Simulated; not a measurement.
Computed with DFT PBE, scalar-relativistic, plane waves, PAW. All cells share a 420 eV cutoff and Γ-centred k meshes spaced about 0.3 Å⁻¹ or finer (0.25 for metals, 2π included). No spin polarisation.

Temperature and zero-point effects are left out.

Compare these two cells of Mg₄Ge₃N, each relaxed at this level.

A.

Space group P-3m1 (No. 164). a = 3.199 Å, b = 3.199 Å, c = 16.048 Å, α = 90.00°, β = 90.00°, γ = 120.00°
```json
{"atom": "Mg", "site": "2d", "symmetry": "3m.", "x": "0.3333", "y": "0.6667", "z": "0.9344"}
{"atom": "Mg", "site": "2d", "symmetry": "3m.", "x": "0.3333", "y": "0.6667", "z": "0.3603"}
{"atom": "Ge", "site": "1b", "symmetry": "-3m.", "x": "0.0000", "y": "0.0000", "z": "0.5000"}
{"atom": "Ge", "site": "2c", "symmetry": "3m.", "x": "0.0000", "y": "0.0000", "z": "0.2217"}
{"atom": "N", "site": "1a", "symmetry": "-3m.", "x": "0.0000", "y": "0.0000", "z": "0.0000"}
```

B.

Space group P-3m1 (No. 164). a = 3.199 Å, b = 3.199 Å, c = 15.786 Å, α = 90.00°, β = 90.00°, γ = 120.00°
```tsv
atom	site	symmetry	x	y	z
Mg	2d	3m.	0.6667	0.3333	0.9342
Mg	2d	3m.	0.6667	0.3333	0.6415
Ge	1b	-3m.	0.0000	0.0000	0.5000
Ge	2d	3m.	0.6667	0.3333	0.2208
N	1a	-3m.	0.0000	0.0000	0.0000
```

Question: Which is lower in energy, and by how much?

Answer: B is lower, by 52 meV/atom. A has space group P-3m1 (No. 164), 17.8 Å³/atom and no gap on its mesh; B has space group P-3m1 (No. 164), 17.5 Å³/atom and no gap. In A, Mg on its first site has 3 N at 2.13 Å, 3 Mg at 2.80 Å and 3 Ge at 3.11 Å; Ge on a site of symmetry -3m has 6 Mg at 2.90 Å and 6 Ge at 3.20 Å; around N lie 6 Mg at 2.13 Å, 6 N at 3.20 Å and 2 Ge at 3.56 Å; 2 more sites not described. In B, Mg on its first site is surrounded by 3 N at 2.12 Å, 3 Mg at 2.78 Å and 3 Ge at 3.07 Å; around Ge on a site of symmetry -3m lie 6 Mg at 2.90 Å and 6 Ge at 3.20 Å; N is surrounded by 6 Mg at 2.12 Å; 2 more sites not described. Both come from trial cells of a structure search.

With atoms moved at random, B ended within 5 meV/atom of its own energy, in a cell of lower symmetry. With atoms moved at random, A went lower on a coarse mesh, which no converged run confirmed.

Wall time of the runs, where recorded: PBE cell relaxation (2 runs, 8 atoms), 55 to 70 s each on one thread; PBE phonon run, 13 min on 3 threads. They ran on Intel Xeon Platinum 8488C (Sapphire Rapids). Launch command of the longest: `dft run input.yaml --threads 3 --pin off --max-ram 7680MiB --backend cpu --events-out ev --progress --plain --runs-dir out`. The times give a sense of scale, and aren't a controlled comparison. The hosts were shared, so the times are rough. The program was a development build.
